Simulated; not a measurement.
The calculation used an electronic-structure code, DFT PBE, scalar-relativistic, plane waves, PAW. The screen uses 420 eV, coarse Γ-centred meshes (up to 0.6 Å⁻¹ on the start cell), Gaussian smearing of 0.2 eV, tolerances of 0.08 eV/Å and 0.8 GPa and 16 steps at most, with the symmetry of each start kept. No spin polarisation. Energies are free energies per atom, good to about 0.1 eV/atom between metallic cells, end volumes are rough, and groups of ends are read at 0.1 Å.

The elements of Sn4Se3 can share one set of fixed sites in R-3m (No. 166) in more than one way. Two unrelaxed cells with guessed sizes:

First order: Sn on 3b and 9e; Se on 9d.

Space group R-3m:H (No. 166). a = 7.080 Å, b = 7.080 Å, c = 16.849 Å, α = 90.00°, β = 90.00°, γ = 120.00°
```tsv
atom	site	symmetry	x	y	z
Sn	3b	-3m	0.3333	0.6667	0.1667
Sn	9e	.2/m	0.1667	0.3333	0.3333
Se	9d	.2/m	0.1667	0.3333	0.8333
```

Second order: Sn on 9d and 3b; Se on 9e.

Space group R-3m:H (No. 166). a = 6.315 Å, b = 6.315 Å, c = 19.309 Å, α = 90.00°, β = 90.00°, γ = 120.00°
```
atom  site  symmetry       x       y       z
  Sn    9d      .2/m  0.1667  0.3333  0.8333
  Sn    3b       -3m  0.6667  0.3333  0.8333
  Se    9e      .2/m  0.5000  0.0000  0.0000
```

Question: Which choice of sites is favoured after relaxing, and by what margin per atom?

Answer: The second ends lower, by about 0.39 eV/atom. Both keep their space group. The first ends at 27.8 Å³/atom with a = 6.607 Å, c = 15.441 Å. Sn on a site of symmetry -3m is surrounded by 6 Sn at 3.20 Å and 6 Se at 3.30 Å; Sn on a site of symmetry 2/m is surrounded by 4 Se at 3.20 Å and 6 Sn at 3.20–3.30 Å; Se is surrounded by 6 Sn at 3.20–3.30 Å and 4 Se at 3.30 Å. The second ends at 29.8 Å³/atom with a = 7.991 Å, c = 11.334 Å. Sn on a site of symmetry 2/m is surrounded by 4 Se at 2.98 Å; around Sn on a site of symmetry -3m lie 6 Se at 2.98 Å; around Se lie 6 Sn at 2.98 Å.

Both are trial structures, held by their symmetry.

Of two of the runs behind this (PBE cell relaxation; inputs of 7 atoms), the shorter needed 52 s of wall time and the longer 4.1 min, on one thread of Intel Xeon at 2.5 GHz (Skylake/Cascade Lake). Launch command: `dft run input.yaml --threads 1 --pin off --max-ram 2560MiB --backend cpu --events-out ev --progress --plain --runs-dir out`. The hosts were shared with other jobs. The program was a development build.
